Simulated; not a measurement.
Bands of CsH

```xyz
4
Lattice="5.3425 0.0000 0.0000 -2.6713 4.6268 0.0000 0.0000 0.0000 6.4128" Properties=species:S:1:pos:R:3 pbc="T T T"
Cs    0.0000    3.0845   -0.3975
Cs    2.6713    1.5423    2.8088
H     0.0000    3.0845    2.8088
H     2.6713    1.5423    6.0151
```

Atoms are numbered in the order listed.

The structure comes from a relaxation in the same program, started in the wurtzite type, and has space group P6_3/mmc. Whether it is a known phase or the ground state wasn't checked. The relaxation left the symmetry of that type.

Spin–orbit coupling is left out, though it moves levels of the heavy atoms by tenths of an eV or more.

All numbers below come from DFT, PBE, all-electron LAPW, scalar-relativistic.

Sampling and basis: a Γ-centred 12×12×6 k mesh, Fermi–Dirac smearing of 0.05 eV, basis error target 1 meV/atom, no spin polarisation.

Points in fractions of the reciprocal vectors of this cell: Γ (0, 0, 0), M (0.5, 0, 0), K (0.333, 0.333, 0), A (0, 0, 0.5), L (0.5, 0, 0.5), H (0.333, 0.333, 0.5). The path joins them by straight lines in the order Γ–M–K–Γ–A–L–H–A–L; legs that retrace an earlier one aren't tabulated. Energies are in eV from the top of the valence band.

Q: Is there a gap?

A: 2.96 eV.

Q: List the levels between -5 and 4 eV at the symmetry points.

A: 
Γ: -1.28, -0.75
M: -0.55, -0.41, 3.04, 3.94
K: -0.40 (×2), 3.28, 3.66
A: -0.59 (×2)
L: -0.08 (×2), 3.01 (×2)
H: 0.00 (×2), 3.61 (×2), 3.65 (×2)

Timing: the run behind this (4 atoms in its input) took 38 s on one thread (processor not recorded). The program was a development build.
